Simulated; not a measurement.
Computed with an electronic-structure code, DFT PBE, scalar-relativistic, plane waves, PAW. Settings: cutoff 420 eV, Γ-centred meshes spaced at most about 0.3 Å⁻¹, and about 0.25 Å⁻¹ or finer for metals (2π included), Gaussian smearing. No spin polarisation.

Temperature and zero-point effects are left out.

Two forms of GeAs₅ were relaxed alike.

A.

Space group P6/mmm (No. 191). a = 4.891 Å, b = 4.891 Å, c = 5.705 Å, α = 90.00°, β = 90.00°, γ = 120.00°
```
atom  site  symmetry       x       y       z
  Ge    1b     6/mmm  0.0000  0.0000  0.5000
  As    4h       3m.  0.6667  0.3333  0.7660
  As    1a     6/mmm  0.0000  0.0000  0.0000
```

B.

Space group P-62m (No. 189). a = 5.198 Å, b = 5.198 Å, c = 5.216 Å, α = 90.00°, β = 90.00°, γ = 120.00°
```json
{"atom": "Ge", "site": "1a", "symmetry": "-62m", "x": "0.0000", "y": "0.0000", "z": "0.0000"}
{"atom": "As", "site": "3g", "symmetry": "m2m", "x": "0.7159", "y": "0.0000", "z": "0.5000"}
{"atom": "As", "site": "2c", "symmetry": "-6..", "x": "0.6667", "y": "0.3333", "z": "0.0000"}
```

**Question.** Which would you expect to be lower, and how large is the difference?

**Answer.** A is lower, by 19 meV/atom. A has space group P6/mmm (No. 191), 19.7 Å³/atom and no gap on its mesh; B has Ge and As ordered on hcp sites, space group P-62m (No. 189), 20.3 Å³/atom and no gap. Counting As atoms around Ge (those within 1.25 times the shortest such distance or 1.15 times the sum of covalent radii, 1.27 where that leaves under three; a plus sign parts nearer from farther groups; the shortest distance is added where it exceeds 1.18 times the sum of covalent radii), A has Ge 2+12 from 2.9 Å and B has Ge 12 from 3.0 Å. B holds As–As units of three or more atoms (shortest 2.56 Å); in A the shortest As–As distance is 2.67 Å, near bonding range too. The denser one is the lower, and pressure would at first widen the difference. Even the lower one lies +0.40 eV/atom against the reference forms of the elements (uncorrected), so neither is stable at this level. In A, Ge has 2 As at 2.85 Å and 12 As at 3.21 Å; around As on a site of symmetry 3m lie 4 As at 2.67–2.82 Å, 4 As at 3.04–3.12 Å and 3 Ge at 3.21 Å; As on a site of symmetry 6/mmm has 2 Ge at 2.85 Å and 12 As at 3.12 Å. In B, Ge has 12 As at 3.00 Å; As on a site of symmetry m2m has 2 As at 2.56 Å, 2 Ge at 3.00 Å and 8 As at 3.21–3.25 Å; As on a site of symmetry -6 has 3 As at 3.00 Å, 3 Ge at 3.00 Å and 6 As at 3.21 Å. Both come from invented guesses.

The k mesh leaves some 4 meV/atom of noise in the energy of each metallic cell. In P6/mmm, P-62m an odd number of electrons in the primitive cell allows no gap without spin; a larger cell or a magnetic state could open one. Cells relaxed within their symmetry can be saddle points.
